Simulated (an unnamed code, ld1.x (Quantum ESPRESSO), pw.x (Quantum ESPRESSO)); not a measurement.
From atom to crystal: PAW potential for Au (Z = 79)

* Element: gold
* Generator: ld1.x (Quantum ESPRESSO) 7.5
* Type: PAW
* Functional: PBE
* Relativity: scalar-relativistic
* Frozen core: [Kr] 4d10 4f14
* Valence charge: 19
* Reference configuration: 5s2 5p6 5d10 6s1 6p0
* Partial waves: 5s (bound): rcut 1.60, rcutus 1.80 bohr; 6s (bound): rcut 1.60, rcutus 1.80 bohr; 5p (bound): rcut 1.95, rcutus 2.10 bohr; 6p (bound, empty): rcut 1.95, rcutus 2.10 bohr; 5d (bound): rcut 1.60, rcutus 2.00 bohr; 5d channel at 3.35 Ry: rcut 1.60, rcutus 2.00 bohr; 5f channel at 0.45 Ry: rcut 1.40, rcutus 1.80 bohr; 5f channel at 2.85 Ry: rcut 1.40, rcutus 1.80 bohr
* Local potential: all-electron potential smoothed inside 1.50 bohr (lloc = -2)
* Core correction: a·sin(br)/r model core inside 1.30 bohr
* Augmentation charge: BESSEL, radius 1.50 bohr

Atomic tests: configuration tests: test run stopped at test 6 of 7 (negative rho), 3 before it not solved; lowest eigenvalue of the overlap operator: -0.46 (p channel); it is negative, so in a basis up to 400 Ry S is not positive definite.

Crystal test: sc Au in pw.x 7.5, no spin, 12³ k-points, Fermi–Dirac smearing 0.01 Ry, cutoffs 60/480 Ry. The lattice is a test structure that the element need not adopt, and mesh and smearing are coarse.

pw.x input:

```
&control
  calculation='scf', prefix='x', pseudo_dir='./', outdir='./tmp', tstress=.true., disk_io='low'
/
&system
  ibrav=0, nat=1, ntyp=1, ecutwfc=60, ecutrho=480, nbnd=18,
  occupations='smearing', smearing='fd', degauss=0.01
/
&electrons
  conv_thr=1e-09, mixing_beta=0.4, electron_maxstep=70
/
ATOMIC_SPECIES
Au 1.0 Au.UPF
CELL_PARAMETERS angstrom
  2.74982919 0.00000000 0.00000000
  0.00000000 2.74982919 0.00000000
  0.00000000 0.00000000 2.74982919
ATOMIC_POSITIONS crystal
Au 0.0000 0.0000 0.0000
K_POINTS automatic
12 12 12 0 0 0
```

```bash
pw.x < Au.scf.in > Au.scf.out
```

**Question.** How does the run end?

**Answer.** Failed (cdiaghg: S matrix not positive definite). The atomic test gives a lowest overlap eigenvalue of -0.46 in the p channel. The ghost test of this file was not conclusive. Its overlap operator is not positive definite. Atomic configuration tests: test run stopped at test 6 of 7 (negative rho), 3 before it not solved. The logarithmic derivative shows an extra or strongly shifted pseudo pole above the reference energy (p near 1.84 Ry). The log shows:

```
Message from routine setup:
     using ibrav=0 with symmetry is DISCOURAGED, use correct ibrav instead
     lattice parameter (alat)  =       5.1964  a.u.
     unit-cell volume          =     140.3181 (a.u.)^3
     number of electrons       =        19.00
     number of Kohn-Sham states=           18
     kinetic-energy cutoff     =      60.0000  Ry
     charge density cutoff     =     480.0000  Ry
     scf convergence threshold =      1.0E-09
     Exchange-correlation= SLA  PW   PBX  PBC
     number of k points=    84  Fermi-Dirac smearing, width (Ry)=  0.0100
     iteration #  1     ecut=    60.00 Ry     beta= 0.40
     Error in routine cdiaghg (68):
     S matrix not positive definite
```
